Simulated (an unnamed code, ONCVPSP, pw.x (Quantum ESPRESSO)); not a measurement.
**tantalum (Ta): does the ONCV potential hold in the solid?**

ONCVPSP 4.0.1.1 (patched build) input, shortened (lines: element, Z, core and valence counts, functional; n l f; lmax; l rc ep ncon nbas qcut; lloc lpopt rc5 dvloc0; l nproj debl; icmod fcfact rcfact), PBE, scalar-relativistic:

```
  Ta 73.00   10    4        4      upf
    1    0    2.00
    2    0    2.00
    2    1    6.00
    3    0    2.00
    3    1    6.00
    3    2   10.00
    4    0    2.00
    4    1    6.00
    4    2   10.00
    4    3   14.00
    5    0    2.00
    5    1    6.00
    5    2    3.00
    6    0    1.75
    2
    0    1.85    0.00    3    8    5.90
    1    1.55    0.00    4    8    7.70
    2    1.90    0.00    4    7    6.00
    4    5    1.30    6.00
    0    2    2.00
    1    2    3.00
    2    2    3.90
    3    5.25    1.15
```

Crystal test: fcc Ta in pw.x 7.5, no spin, 13³ k-points, Fermi–Dirac smearing 0.01 Ry, cutoffs 65/260 Ry. The reference is all-electron LAPW (unnamed code) with the same functional, mesh and smearing; V0 and B0 come from Birch–Murnaghan fits to the pressures at five volumes. Errors are pseudo minus all-electron; Δ is the rms difference of the E(V) curves that follow from these fits, minima aligned, over ±6 % about the mean V0. Mesh and smearing are coarse, so the numbers serve the comparison and aren't converged zero-temperature values; the lattice is a test structure that the element need not adopt.

```json
{"V (Å³/atom)": "17.984", "P all-electron (GPa)": "9.60", "P pseudo (GPa)": "7.42"}
{"V (Å³/atom)": "18.458", "P all-electron (GPa)": "4.06", "P pseudo (GPa)": "2.07"}
{"V (Å³/atom)": "18.931", "P all-electron (GPa)": "-0.85", "P pseudo (GPa)": "-2.68"}
{"V (Å³/atom)": "19.404", "P all-electron (GPa)": "-5.22", "P pseudo (GPa)": "-6.90"}
{"V (Å³/atom)": "19.878", "P all-electron (GPa)": "-9.10", "P pseudo (GPa)": "-10.64"}
```

All-electron: a0 = 4.224 Å (V0 = 18.84 Å³/atom), B0 = 188.4 GPa.

Pseudopotential: mean pressure error (GPa): -1.84; a0 (Å): 4.210; a0 error (%): -0.33; B0 error (%): +0.2; Δ (meV/atom): 7.8.

**Question.** At the middle volume, how do free energy and pressure move when the wave cutoff is lowered (ecutrho kept at four times it)?

**Answer.**

```csv
cutoff (Ry),shift of F (meV/atom),shift of P (GPa)
29,+2332.5,-37.94
39,+597.6,-22.91
52,+28.1,-2.66
```

The run at the middle volume (84 k-points, 7 iterations) took about 28 s on one core of a shared host (Neoverse-N1, 64 threads, 124 GiB, load 60).
